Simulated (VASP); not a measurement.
# CuCl in VASP: one cell, several levels of theory, part 2 of 2

The system is CuCl, a lower-symmetry cell derived from the rocksalt prototype, a generated structure that needn't be the ground state.

VASP 6.6.1, plane waves, PAW. The steps go on from the part before.

**3. Single point with r2SCAN**

Contents of INCAR:

```
ENCUT = 520.000000
SIGMA = 0.010000
EDIFF = 1.00e-07
ALGO = Normal
METAGGA = R2SCAN
PREC = Accurate
IBRION = -1
ISIF = 2
ISMEAR = 0
NBANDS = 16
NELM = 120
NSW = 0
LASPH = .TRUE.
LCHARG = .FALSE.
LWAVE = .FALSE.
LREAL = .FALSE.
```

Contents of KPOINTS:

```
KPOINTS created by Atomic Simulation Environment
0
Gamma
8 8 8
0 0 0
```

Contents of KPOINTS_OPT:

```
special points
6
Reciprocal
0.0000000000 0.0000000000 0.0000000000 1
0.5000000000 0.0000000000 0.5000000000 1
0.6250000000 0.2500000000 0.6250000000 1
0.3750000000 0.3750000000 0.7500000000 1
0.5000000000 0.5000000000 0.5000000000 1
0.5000000000 0.2500000000 0.7500000000 1
```

Contents of POSCAR:

```
Cu Cl
 1.0000000000000000
     0.0000000000000000    2.5407719279999998    2.5407719279999998
     2.4462552123000001    0.0000000000000000    2.5407719279999998
     2.4462552123000001    2.5407719279999998    0.0000000000000000
 Cu  Cl
   1   1
Cartesian
  0.0000000000000000  0.0000000000000000  0.0000000000000000
  2.4462552123000001  2.5407719279999998  2.5407719279999998
```

The run is started by

```
$ mpirun -np 1 vasp_std
```

Standard output, without the iteration lines:

```text
POSCAR found type information on POSCAR CuCl
 POSCAR found :  2 types and       2 ions
 -----------------------------------------------------------------------------
|                                                                             |
|                                                                             |
|     You enforced a specific xc type in the INCAR file but a different       |
|     I HOPE YOU KNOW WHAT YOU ARE DOING!                                     |
|                                                                             |
 -----------------------------------------------------------------------------

 LDA part: xc-table for (None), standard interpolation
 POSCAR, INCAR and KPOINTS ok, starting setup
 FFT: planning ... GRIDC
 FFT: planning ... GRID_SOFT
 FFT: planning ... GRID
 WAVECAR not read
 entering main loop
 Start KPOINTS_OPT (optional k-point list driver)
k-point batch [1-6\6]
```

OSZICAR:

```text
N       E                     dE             d eps       ncg     rms          rms(c)
DAV:   1     0.976827307972E+02    0.97683E+02   -0.87746E+03  1936   0.151E+03
DAV:   2    -0.131871392956E+02   -0.11087E+03   -0.10092E+03  2080   0.279E+02
DAV:   3    -0.211749868861E+02   -0.79878E+01   -0.78310E+01  2600   0.767E+01
DAV:   4    -0.213217536822E+02   -0.14677E+00   -0.14670E+00  2096   0.996E+00
DAV:   5    -0.213265794505E+02   -0.48258E-02   -0.48255E-02  2912   0.199E+00    0.892E+00
DAV:   6    -0.179273536334E+02    0.33992E+01   -0.44539E+00  1920   0.463E+01    0.452E+00
DAV:   7    -0.176744011032E+02    0.25295E+00   -0.81505E-01  1984   0.241E+01    0.270E+00
DAV:   8    -0.176865942734E+02   -0.12193E-01   -0.20807E-01  2192   0.971E+00    0.128E+00
DAV:   9    -0.176771052891E+02    0.94890E-02   -0.44163E-02  2472   0.548E+00    0.108E-01
DAV:  10    -0.176771564425E+02   -0.51153E-04   -0.19772E-03  2376   0.398E-01    0.107E-01
DAV:  11    -0.176771908072E+02   -0.34365E-04   -0.14193E-03  2560   0.455E-01    0.118E-01
DAV:  12    -0.176769987340E+02    0.19207E-03   -0.73180E-04  2240   0.533E-01    0.170E-02
DAV:  13    -0.176770035147E+02   -0.47807E-05   -0.17443E-05  3008   0.631E-02    0.179E-02
DAV:  14    -0.176770039775E+02   -0.46277E-06   -0.23862E-06  3048   0.285E-02    0.105E-03
DAV:  15    -0.176770038372E+02    0.14026E-06   -0.31830E-07  2184   0.550E-03    0.115E-03
DAV:  16    -0.176770039064E+02   -0.69132E-07   -0.59701E-09  1280   0.116E-03
   1 F= -.17677004E+02 E0= -.17677004E+02  d E =-.645282E-29
       N       E                     dE             ncg
DAV:   1     0.245354278478E+04   -0.29377E+04      200
DAV:   2     0.177047538140E+04   -0.68307E+03      248
DAV:   3     0.173059785294E+04   -0.39878E+02      248
DAV:   4     0.172987831931E+04   -0.71953E+00      224
DAV:   5     0.172985286699E+04   -0.25452E-01      280
DAV:   6     0.172985228453E+04   -0.58246E-03      232
DAV:   7     0.172985225689E+04   -0.27632E-04      288
DAV:   8     0.172985225589E+04   -0.10024E-05      208
DAV:   9     0.172985225581E+04   -0.79317E-07      224
```

Parts of OUTCAR:

```text
k-points           NKPTS =     59   k-points in BZ     NKDIM =     59   number of bands    NBANDS=     16

   NELECT =      18.0000    total number of electrons

   dimension x,y,z NGX =    28 NGY =   28 NGZ =   28
   dimension x,y,z NGXF=    56 NGYF=   56 NGZF=   56

  energy-cutoff  :      520.00
  volume of cell :       31.58
      direct lattice vectors                 reciprocal lattice vectors
     0.000000000  2.540771928  2.540771928    -0.204394046  0.196790587  0.196790587
     2.446255212  0.000000000  2.540771928     0.204394046 -0.196790587  0.196790587
     2.446255212  2.540771928  0.000000000     0.204394046  0.196790587 -0.196790587

 k-points in reciprocal lattice and weights: KPOINTS created by Atomic Simulation Env
   0.00000000  0.00000000  0.00000000       0.002
   0.12500000  0.00000000  0.00000000       0.016
   0.25000000  0.00000000  0.00000000       0.016
   0.37500000  0.00000000  0.00000000       0.016
   0.50000000  0.00000000  0.00000000       0.008
   0.12500000  0.12500000  0.00000000       0.008
   0.25000000  0.12500000  0.00000000       0.031
   0.37500000  0.12500000  0.00000000       0.031
[... 51 more k-points ...]

 E-fermi :   6.2936

 k-point     1 :       0.0000    0.0000    0.0000
  band No.  band energies     occupation
      1     -12.3334      2.00000
      2       2.0054      2.00000
      3       2.1725      2.00000
      4       2.1725      2.00000
      5       4.2936      2.00000
      6       4.2936      2.00000
      7       4.3278      2.00000
      8       4.3459      2.00000
      9       4.3952      2.00000
     10       7.1734      0.00000
     11      15.9240      0.00000
     12      15.9241      0.00000
     13      16.1234      0.00000
     14      18.8786      0.00000
     15      19.2828      0.00000
     16      19.4890      0.00000

 k-point     2 :       0.1250    0.0000    0.0000
  band No.  band energies     occupation
      1     -12.2164      2.00000
      2       1.2240      2.00000
      3       1.7982      2.00000
      4       1.8824      2.00000
      5       4.3647      2.00000
      6       4.3944      2.00000
      7       4.4621      2.00000
      8       4.6739      2.00000
      9       4.6846      2.00000
     10       8.0102      0.00000
     11      14.8157      0.00000
     12      15.6722      0.00000
     13      15.9957      0.00000
     14      17.3881      0.00000
     15      17.7044      0.00000
     16      19.4452      0.00000

 k-point     3 :       0.2500    0.0000    0.0000
  band No.  band energies     occupation
      1     -11.9126      2.00000
      2      -0.2907      2.00000
      3       1.3058      2.00000
      4       1.3766      2.00000
      5       4.5259      2.00000
      6       4.5483      2.00000
      7       4.6178      2.00000
      8       5.2972      2.00000
      9       5.3658      2.00000
     10       9.3766      0.00000
     11      13.5041      0.00000
     12      14.2358      0.00000
     13      14.8018      0.00000
     14      17.8889      0.00000
     15      17.9471      0.00000
     16      19.0385      0.00000

 k-point     4 :       0.3750    0.0000    0.0000
  band No.  band energies     occupation
      1     -11.5712      2.00000
      2      -1.5038      2.00000
      3       0.9393      2.00000
      4       0.9971      2.00000
      5       4.6922      2.00000
      6       4.6962      2.00000
      7       4.8013      2.00000
      8       5.8178      2.00000
      9       5.9691      2.00000
     10       9.7533      0.00000
     11      12.9943      0.00000
     12      13.3057      0.00000
     13      13.6850      0.00000
     14      19.1024      0.00000
     15      19.4481      0.00000
     16      19.4690      0.00000

 k-point     5 :       0.5000    0.0000    0.0000
  band No.  band energies     occupation
      1     -11.4157      2.00000
      2      -1.9670      2.00000
      3       0.8080      2.00000
      4       0.8610      2.00000
      5       4.7517      2.00000
      6       4.7697      2.00000
      7       4.8963      2.00000
      8       6.0238      2.00000
      9       6.2180      2.00000
     10       9.6043      0.00000
     11      12.5288      0.00000
     12      12.9788      0.00000
     13      13.8170      0.00000
     14      19.9991      0.00000
     15      20.2026      0.00000
     16      20.5831      0.00000

 k-point     6 :       0.1250    0.1250    0.0000
  band No.  band energies     occupation
      1     -12.1854      2.00000
      2       1.0968      2.00000
      3       1.7259      2.00000
      4       1.9237      2.00000
      5       4.2268      2.00000
      6       4.3624      2.00000
      7       4.5102      2.00000
      8       4.5902      2.00000
      9       4.8072      2.00000
     10       8.2847      0.00000
     11      14.9014      0.00000
     12      15.1635      0.00000
     13      15.9153      0.00000
     14      15.9893      0.00000
     15      19.5428      0.00000
     16      20.6138      0.00000

 k-point     7 :       0.2500    0.1250    0.0000
  band No.  band energies     occupation
      1     -11.9527      2.00000
      2       0.0728      2.00000
      3       1.3108      2.00000
      4       1.5103      2.00000
      5       4.2862      2.00000
      6       4.5250      2.00000
      7       4.6837      2.00000
      8       4.8402      2.00000
      9       5.2554      2.00000
     10       9.4579      0.00000
     11      13.2406      0.00000
     12      14.0677      0.00000
     13      15.5950      0.00000
     14      16.6788      0.00000
     15      19.1798      0.00000
     16      20.6894      0.00000

 k-point     8 :       0.3750    0.1250    0.0000
  band No.  band energies     occupation
      1     -11.6255      2.00000
      2      -1.0562      2.00000
      3       0.8452      2.00000
      4       1.0749      2.00000
      5       4.4743      2.00000
      6       4.7075      2.00000
      7       4.8093      2.00000
      8       5.3339      2.00000
      9       5.7253      2.00000
     10      10.2568      0.00000
     11      11.9001      0.00000
     12      13.8759      0.00000
     13      14.5983      0.00000
     14      17.9388      0.00000
     15      19.9831      0.00000
     16      20.5647      0.00000

 k-point     9 :       0.5000    0.1250    0.0000
  band No.  band energies     occupation
      1     -11.3972      2.00000
      2      -1.7291      2.00000
      3       0.5996      2.00000
      4       0.8365      2.00000
      5       4.6761      2.00000
      6       4.7704      2.00000
      7       4.8761      2.00000
      8       5.7429      2.00000
      9       5.8976      2.00000
     10      10.3304      0.00000
     11      11.5085      0.00000
     12      13.4976      0.00000
     13      14.5008      0.00000
     14      19.2641      0.00000
     15      20.4585      0.00000
     16      21.5174      0.00000

 k-point    10 :      -0.3750    0.1250    0.0000
  band No.  band energies     occupation
      1     -11.4381      2.00000
      2      -1.6323      2.00000
      3       0.6474      2.00000
      4       0.8423      2.00000
      5       4.7028      2.00000
      6       4.7327      2.00000
      7       4.8603      2.00000
      8       5.4792      2.00000
      9       6.1372      2.00000
     10      10.4163      0.00000
     11      11.9351      0.00000
     12      13.2807      0.00000
     13      14.1481      0.00000
     14      18.9828      0.00000
     15      20.0795      0.00000
     16      21.5457      0.00000

 k-point    11 :      -0.2500    0.1250    0.0000
  band No.  band energies     occupation
      1     -11.7154      2.00000
      2      -0.8268      2.00000
      3       0.9988      2.00000
      4       1.0765      2.00000
      5       4.5709      2.00000
      6       4.6089      2.00000
      7       4.7774      2.00000
      8       5.0452      2.00000
      9       5.9282      2.00000
     10      10.2825      0.00000
     11      12.8403      0.00000
     12      13.6221      0.00000
     13      14.0050      0.00000
     14      17.4273      0.00000
     15      19.9061      0.00000
     16      20.4341      0.00000

 k-point    12 :      -0.1250    0.1250    0.0000
  band No.  band energies     occupation
      1     -12.0329      2.00000
      2       0.3003      2.00000
      3       1.4604      2.00000
      4       1.5555      2.00000
      5       4.4474      2.00000
      6       4.4864      2.00000
      7       4.6074      2.00000
      8       4.6764      2.00000
      9       5.3260      2.00000
     10       9.0952      0.00000
     11      14.0517      0.00000
     12      14.4002      0.00000
     13      15.4857      0.00000
     14      16.4804      0.00000
     15      18.6972      0.00000
     16      20.3623      0.00000

[... the tables of k-points 13 to 59 left out ...]

  Total        0.7325194      0.5171575      0.5171575      0.0000000      0.0000000     -0.0000000
  in kB       37.1592180     26.2343471     26.2343471      0.0000000      0.0000000     -0.0000000
  external PRESSURE =      29.8759707 kB  Pullay stress =       0.0000000 kB

 POSITION                                       TOTAL-FORCE (eV/Angst)
 -----------------------------------------------------------------------------------
      0.00000      0.00000      0.00000         0.000000      0.000000      0.000000
      2.44626      2.54077      2.54077         0.000000      0.000000      0.000000
 -----------------------------------------------------------------------------------
    total drift:                                0.000000      0.000000      0.000000

  FREE ENERGIE OF THE ION-ELECTRON SYSTEM (eV)
  ---------------------------------------------------
  free  energy   TOTEN  =       -17.6770039064 eV

  energy  without entropy=      -17.6770039064  energy(sigma->0) =      -17.67700391
```

Hardware: 1 MPI rank of Intel Xeon Platinum 8488C, shared host.

The levels at the points of KPOINTS_OPT are read from vasprun.xml.

Near the gap, in eV above the top of the last filled band v; c is the band after it:

| point | v−1 | v | c | c+1 |
| --- | --- | --- | --- | --- |
| Γ | -1.87 | -1.82 | 0.96 | 9.71 |
| X | -1.33 | -1.21 | 1.11 | 6.46 |
| U | -1.23 | -1.01 | 2.73 | 6.74 |
| K | -1.23 | -1.01 | 2.73 | 6.74 |
| L | -0.19 | 0.00 | 3.39 | 6.31 |
| W | -1.35 | -1.19 | 4.02 | 7.65 |

The r2SCAN gap is 0.96 eV and indirect ((0.50, 0.00, 0.00) to Γ), with 2.16 eV as the least direct one. Pressure: 2.99 GPa; the forces vanish within 0.01 eV/Å.

**4. What came out**

This closing draws on all 2 parts.

```
 level  gap (eV)  pressure (GPa)  unnamed: gap (eV)  unnamed: pressure (GPa)
   PBE      0.42            5.12              0.43                    5.11
r2SCAN      0.96            2.99              0.97                    2.97
```

**Reading.** The gap spans 0.42 eV (PBE) to 0.96 eV (r2SCAN). At this one volume the pressure spans 3.0 GPa (r2SCAN) to 5.1 GPa (PBE): PBE wants the largest cell and r2SCAN the smallest. The two programs agree on the gap within 0.03 eV, far less than the spread between functionals. The two codes have different PAW datasets and cutoffs. VASP's cell holds 18 valence electrons and the unnamed code's 26.

Wall time of the runs with 2 atoms in the input: PBE single point, 34 s; r2SCAN single point, 2 min. They ran on one MPI rank of Intel Xeon Platinum 8488C. Each time covers all that its run computed. The machines were shared with other jobs, which can slow a run.
